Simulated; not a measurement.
input.yaml

```yaml
crystal:
  lattice:
    - [2.9403180252, 0.0, 0.0]
    - [-1.4701590126, 2.546390105, 0.0]
    - [0.0, 0.0, 9.6030786702]
  atoms:
    - { symbol: Nb, position: [0.0, 0.0, 0.0] }
    - { symbol: Nb, position: [0.0, 0.0, 0.5] }
    - { symbol: Nb, position: [0.3333333333, 0.6666666667, 0.25] }
    - { symbol: Nb, position: [0.6666666667, 0.3333333333, 0.75] }
hamiltonian:
  xc: pbe
  pseudopotentials:
    kind: paw
    paw:
      Nb: "pseudopotentials/Nb.paw"
basis:
  ecutwfc: 420
  fft_grid_basis: typed
kpoints:
  mp_grid: { grid: [12, 12, 4], shift: [0, 0, 0] }
magnetization:
  spin_polarized: false
scf:
  occupations: { method: fermi_dirac, width: 0.1 }
relax:
  max_steps: 60
  f_tol: 0.01
  cell: {}
```

and its output:

```
Engine: dft, x86_64-unknown-linux-gnu
Pseudopotentials: kind: paw
Pseudopotential: Nb, paw, valence charge 13, recommended cutoff 420 eV (normal) 
Functional definition: PBE
  parameter kappa = 0.804
  parameter beta = 0.06672455060314922
  exchange = pbe_x(kappa = kappa, mu = beta*pi^2/3)
  correlation = pbe_c(beta = beta)
Crystal: 4 atoms, lattice volume = 71.900 Å³
Basis set: ecut = 420 eV, 1389 PW (Γ), exchange–correlation on 40×40×144 points (8 copies of the dense FFT grid, shifted against one another)
Bands: 32, of which v1, the nominal top of the filled ones, is band 26 counted from 1 (25 counted from 0)
Symmetry: 24 space group operations
Space group: P63/mmc (ITA 194), of the structure as read, at distance tolerance 4.2e-5 Å
k-points: 57 of 576
Non-local potential: Nb, projectors of the file, l = 0: 3, l = 1: 2, l = 2: 2, l = 3: 1
PAW form: soft (Blöchl's): semilocal exchange-correlation on the pseudo side does not see the compensation charge
PAW one-centre angular grid: Nb, 590 points (default); XC on 64 Gauss nodes
Initial density: superposition of atomic densities (neutral atoms: chi_scale 0, normalization atom), corrected by the library's trained network
Initial wavefunctions: pseudopotential atomic-orbital guess
Functional: x = pbe(κ = 0.804, μ = 0.2195149727645171), c = pbe(β = 0.06672455060314922)
SCF iter   1: F=—  HF=-18207.864555 eV  |F-HF|=—  |Δ(HF+E_count)|=         —  Δρ=6.19e-3  dr2=7.16e-2  ethr=1.77e-3  ⟨swp⟩=5.7  Hψ=15174  notcnv=0  defer=17
automatic band count: the SCF goes on with 38 bands, as 32 were too few: the levels above may hold too much charge
SCF iter   2: F=—  HF=-18207.859095 eV  |F-HF|=—  |Δ(HF+E_count)|=   5.46e-3  Δρ=3.42e-3  dr2=2.02e-2  ethr=1.38e-4  ⟨swp⟩=1.0  Hψ=2622  notcnv=0  defer=27
SCF iter   3: F=—  HF=-18207.857522 eV  |F-HF|=—  |Δ(HF+E_count)|=   1.57e-3  Δρ=4.45e-4  dr2=9.25e-5  ethr=3.89e-5  ⟨swp⟩=1.1  Hψ=2102  notcnv=0  defer=27
SCF iter   4: F=—  HF=-18207.857516 eV  |F-HF|=—  |Δ(HF+E_count)|=   6.71e-6  Δρ=1.02e-4  dr2=1.00e-5  ethr=1.78e-7  ⟨swp⟩=2.4  Hψ=3056  notcnv=0  defer=27
SCF iter   5: F=—  HF=-18207.857514 eV  |F-HF|=—  |Δ(HF+E_count)|=   1.35e-6  Δρ=2.12e-5  dr2=2.77e-7  ethr=1.93e-8  ⟨swp⟩=2.6  Hψ=3106  notcnv=0  defer=27
SCF iter   6: F=-18207.857514 eV  HF=-18207.857514 eV  |F-HF|=1.08e-8  |Δ(HF+E_count)|=   2.60e-8  Δρ=3.93e-6  dr2=1.69e-8  ethr=1.92e-10  ⟨swp⟩=4.0  Hψ=6060  notcnv=0
SCF 1 converged in 6 iterations: F = -18207.857514 eV  dr2 = 1.69e-8
relax step   1: F+E_penalty+E_count = -18207.85751424 eV  Δ(F+E_penalty+E_count) = +0.000e0 eV  max|allowed force component| = 4.048e-17 eV/Å  Δτ_max = 0.0000 Å  P = +7.300 GPa  Ω = 71.900 Å³  (6 SCF iters, dr2 threshold 1.00e-7 eV, accepted)
...
iter 1 solved again at ethr=2.20e-8 eV; its pass at ethr=3.10e-3 eV (dr2=1.14e-5 eV) is discarded
SCF iter   1: F=—  HF=-18208.075478 eV  |F-HF|=—  |Δ(HF+E_count)|=         —  Δρ=1.46e-4  dr2=1.70e-6  ethr=2.20e-8  ⟨swp⟩=3.0  Hψ=13340  notcnv=0
SCF iter   2: F=—  HF=-18208.075517 eV  |F-HF|=—  |Δ(HF+E_count)|=   3.81e-5  Δρ=7.68e-5  dr2=4.52e-7  ethr=3.27e-9  ⟨swp⟩=1.8  Hψ=3063  notcnv=0
SCF iter   3: F=—  HF=-18208.075519 eV  |F-HF|=—  |Δ(HF+E_count)|=   2.71e-6  Δρ=4.03e-6  dr2=2.39e-9  ethr=8.69e-10  ⟨swp⟩=2.1  Hψ=3391  notcnv=0
SCF iter   4: F=—  HF=-18208.075519 eV  |F-HF|=—  |Δ(HF+E_count)|=   3.89e-9  Δρ=4.60e-7  dr2=1.25e-10  ethr=4.60e-12  ⟨swp⟩=2.4  Hψ=3811  notcnv=0
iter 5 did not close the SCF: its close was put off for the readings that it lacked (scf_convergence_deferred on its scf_iter line)
SCF iter   5: F=-18208.075519 eV  HF=-18208.075519 eV  |F-HF|=3.64e-12  |Δ(HF+E_count)|=  1.46e-11  Δρ=7.32e-8  dr2=3.44e-12  ethr=1.00e-12  ⟨swp⟩=1.0  Hψ=2166  notcnv=0
SCF iter   6: F=-18208.075519 eV  HF=-18208.075519 eV  |F-HF|=0.00e0  |Δ(HF+E_count)|=    0.00e0  Δρ=9.10e-9  dr2=3.40e-14  ethr=1.00e-12  ⟨swp⟩=2.0  Hψ=5837  notcnv=0
SCF 9 converged in 6 iterations: F = -18208.075519 eV  dr2 = 3.40e-14
relax step   9: F+E_penalty+E_count = -18208.07551931 eV  Δ(F+E_penalty+E_count) = -8.617e-4 eV  max|allowed force component| = 1.099e-17 eV/Å  Δτ_max = 0.0000 Å  P = -0.007 GPa  Ω = 74.757 Å³  stress off target by 2.62e-2 GPa  SCF on the basis re-selected at this cell (its energy is not comparable with the rows above)  (6 SCF iters)
basis re-selected at this cell: Δ(F+E_penalty+E_count) = -8.617e-4 eV, ΔP = +0.005 GPa vs the last step (what re-selecting the basis moved, of the pressure what is left beyond the Pulay correction that the steps carried, after the strain that the cell walked since its last selection, with what the two solves' SCF thresholds leave and, on support functions, any second-order correction that the steps lacked; it is no measure of the basis error at this ecutwfc). This SCF's stress stands 2.62e-2 GPa from its target on what of the cell is left free (relax.cell.stress_tol is 5.00e-2 GPa) and its largest allowed force component is 1.10e-17 eV/Å (relax.f_tol is 1.00e-2 eV/Å): within both
SCF converged after 6 iterations
Free energy (F): -18208.075519 eV
Harris-Foulkes:  -18208.075519 eV  (|F-HF|=0.00e0)
Internal energy: -18207.900816 eV  (E = F + TS)
E sigma→0 (E₀):  -18207.988168 eV
Entropy (-TS):   -0.174704 eV (-43.676 meV/atom)
Fermi energy:    17.370390 eV
--- Per-component energies (eV) ---
  E_band       = -307.725606
  E_kinetic    = 1578.020138
  E_local      = -2885.375200  (includes V_loc(G=0)·N_el)
  E_nonlocal   = 479.846986
  E_hartree    = 900.693674
  E_xc         = -701.538410
  E_vxc        = -850.939596  (∫ρ·V_xc dr)
  E_paw        = -12293.633056  (= ΣΔE_a)
  E_vpaw       = -430.665303  (= ΣTr[D̂ρ^β])
  E_aug_tail   = 0.000026  (compensation charges beyond the density's cutoff)
  E_ewald      = -5285.914975
  E_smearing   = -0.174704  (= −TS)
  E_closure    = 0.000000  (closes the sum)
  Σ components = -18208.075519   (vs F -18208.075519, Δ=0.00e0)
--- Forces (eV/Å), atoms counted from 1 ---
  atom   1  Nb    -0.00000000    -0.00000000     0.00000000
  atom   2  Nb    -0.00000000     0.00000000     0.00000000
  atom   3  Nb    -0.00000000     0.00000000     0.00000000
  atom   4  Nb     0.00000000    -0.00000000     0.00000000
  max |Σ_I F_I| component: 2.31e-18 eV/Å
--- Stress (GPa, compression-positive) ---
       -0.023485       0.000000       0.000000
        0.000000      -0.023485      -0.000000
        0.000000      -0.000000       0.026239
  P = ⅓ Tr σ = -0.0069 GPa (-0.069 kbar)
--- Relaxed structure (8 steps of the walk, 6 accepted, 1 SCFs on fresh bases) ---
  F+E_penalty+E_count = -18208.07551931 eV   max|allowed force component| = 1.099e-17 eV/Å   (the final SCF, on the basis selected at the relaxed cell)
  cell:  # Å, volume = 74.7570 Å³
    - [2.8660705980292023, 9.149837122468433e-35, 0.0]
    - [-1.4330352990146011, 2.482089946932947, 0.0]
    - [0.0, 0.0, 10.50866432439342]
  atoms:
    - { symbol: Nb, position: [-8.283448214267665e-35, -7.287625508927022e-35, -6.267293315930698e-37] }
    - { symbol: Nb, position: [-4.884577189556188e-35, -5.94827811809719e-35, 0.5] }
    - { symbol: Nb, position: [0.33333333333333337, 0.6666666666666669, 0.25] }
    - { symbol: Nb, position: [0.6666666666666667, 0.33333333333333337, 0.75] }
```

The PBE relaxation behind this (4 atoms in its input) needed 83 s (wall time) on one thread (processor not recorded). The program was a development build.
